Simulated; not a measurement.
Computed with DFT PBE, scalar-relativistic, plane waves, PAW. Settings: cutoff 420 eV, Γ-centred meshes spaced at most about 0.3 Å⁻¹, and about 0.25 Å⁻¹ or finer for metals (2π included), Gaussian smearing. No spin polarisation.

These are static total energies at zero pressure.

Two forms of ZrTa2N4 were relaxed alike.

A. Space group C2/m (No. 12), monoclinic, a = 11.670 Å, b = 3.139 Å, c = 5.327 Å, β = 116.6°. Zr is surrounded by 6 N at 2.22–2.28 Å, 2 Ta at 2.92 Å and 2 Zr at 3.14 Å; around Ta lie 3 N at 2.05–2.07 Å, 3 N at 2.26 Å and 1 Zr at 2.92 Å; N on its first site has 2 Ta at 2.05 Å, 1 Zr at 2.22 Å and 1 Ta at 2.26 Å; around N on its second site lie 1 Ta at 2.07 Å, 2 Ta at 2.26 Å and 2 Zr at 2.28 Å.

B. Space group Pmma (No. 51), orthorhombic, a = 10.704 Å, b = 3.090 Å, c = 5.194 Å. Around Zr lie 6 N at 2.19–2.25 Å, 2 Zr at 3.09 Å and 6 Ta at 3.22–3.24 Å; around Ta on its first site lie 6 N at 2.13–2.17 Å, 2 Ta at 2.89 Å, 4 Ta at 3.09–3.15 Å and 4 Zr at 3.22 Å; around Ta on its second site lie 6 N at 2.12–2.24 Å, 2 Ta at 2.89 Å, 4 Ta at 3.09–3.15 Å and 2 Zr at 3.24 Å; around N on its first site lie 3 Ta at 2.12–2.13 Å, 1 Zr at 2.19 Å and 1 N at 2.51 Å; around N on its second site lie 3 Ta at 2.17–2.24 Å, 2 Zr at 2.25 Å and 1 N at 2.55 Å.

**Question.** Which form is favoured at zero pressure, and by what margin per atom?

**Answer.** B is lower, by 21 meV/atom. A has space group C2/m (No. 12), 12.5 Å³/atom and no gap on its mesh; B has space group Pmma (No. 51), 12.3 Å³/atom and no gap. Counting N atoms around Ta and Zr (those within 1.25 times the shortest such distance or 1.15 times the sum of covalent radii, 1.27 where that leaves under three; a plus sign parts nearer from farther groups), A has Zr 6, Ta 3+3 and B has Zr 6, Ta 6. Both come from invented guesses. The lowest form computed isn't among them: it has space group P2/m (No. 10), 12.3 Å³/atom and lies 53 meV/atom below the best shown.

For metals, differences of a few meV/atom aren't resolved. Spin–orbit coupling, which can matter for Ta, is left out. Cells relaxed within their symmetry can be saddle points. Some types were kept out of the candidates beforehand, so the set may lack a known form.
